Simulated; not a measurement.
All numbers below come from an electronic-structure code, DFT PBE, scalar-relativistic, plane waves, PAW. All cells share a 420 eV cutoff and Γ-centred k meshes spaced at most about 0.3 Å⁻¹ (about 0.25 or finer for metals, 2π included). No spin polarisation in the final relaxations.

All energies are static (0 K, no zero-point motion). All come from trial cells, and lower structures may exist.

Question: Order these relaxed structures of ZrP₃Os by energy, lowest first, with the energy over the lowest of them.
A. Space group P4mm (No. 99), tetragonal, a = 4.276 Å, c = 5.161 Å. Zr has 6 P at 2.52–2.66 Å; P on a site of symmetry 4mm has 4 P at 2.38 Å, 2 Zr at 2.52–2.64 Å and 4 Os at 3.02 Å; P on a site of symmetry 2mm is surrounded by 2 P at 2.38 Å, 2 Os at 2.40 Å, 2 Zr at 2.66 Å and 4 P at 3.02 Å; Os has 4 P at 2.40 Å and 4 P at 3.02 Å.
B. Space group Pm-3m (No. 221), cubic, a = 4.596 Å. Around Zr lie 12 P at 3.25 Å; P has 2 Os at 2.30 Å, 4 Zr at 3.25 Å and 8 P at 3.25 Å; Os is surrounded by 6 P at 2.30 Å.
C. Space group P4/mmm (No. 123), tetragonal, a = 3.787 Å, c = 8.799 Å. Zr is surrounded by 4 Os at 2.68 Å and 8 P at 3.49 Å; P on a site of symmetry 4mm has 1 P at 2.15 Å and 1 Os at 2.25 Å; around P on a site of symmetry 4/mmm lie 2 P at 2.15 Å; Os has 2 P at 2.25 Å and 4 Zr at 2.68 Å.

Answer: A (0 meV/atom), B (270 meV/atom), C (322 meV/atom). Forms: A P4mm; B antiperovskite type, Pm-3m; C P4/mmm. Counting P atoms around Os and Zr (those within 1.25 times the shortest such distance or 1.15 times the sum of covalent radii; the shortest distance is added where it exceeds 1.18 times the sum of covalent radii): A has Zr 6, Os 4; B has Zr 12, Os 6; C has Zr 8 from 3.5 Å, Os 2. A holds P–P nets (shortest 2.38 Å); C holds P–P units of three or more atoms (shortest 2.15 Å) (bonds between like non-metal atoms; other contacts aren't counted). Even the lowest lies +0.25 eV/atom against the elements.

Spin–orbit coupling, which can matter for Os, is left out. Cells relaxed within their symmetry can be saddle points. Some candidate types were left out of the draw beforehand, so a known form may be missing.

Time and hardware: 3 of the runs behind this (PBE cell relaxation; inputs of 5 atoms) took 22 s to 3 min of wall time each, on one thread of Intel Xeon Platinum 8259CL (Skylake/Cascade Lake). Launch command: `dft run input.yaml --threads 1 --pin off --max-ram 2560MiB --backend cpu --events-out ev --progress --plain --runs-dir out`. The hosts were shared, so the times are rough. The program was a development build.
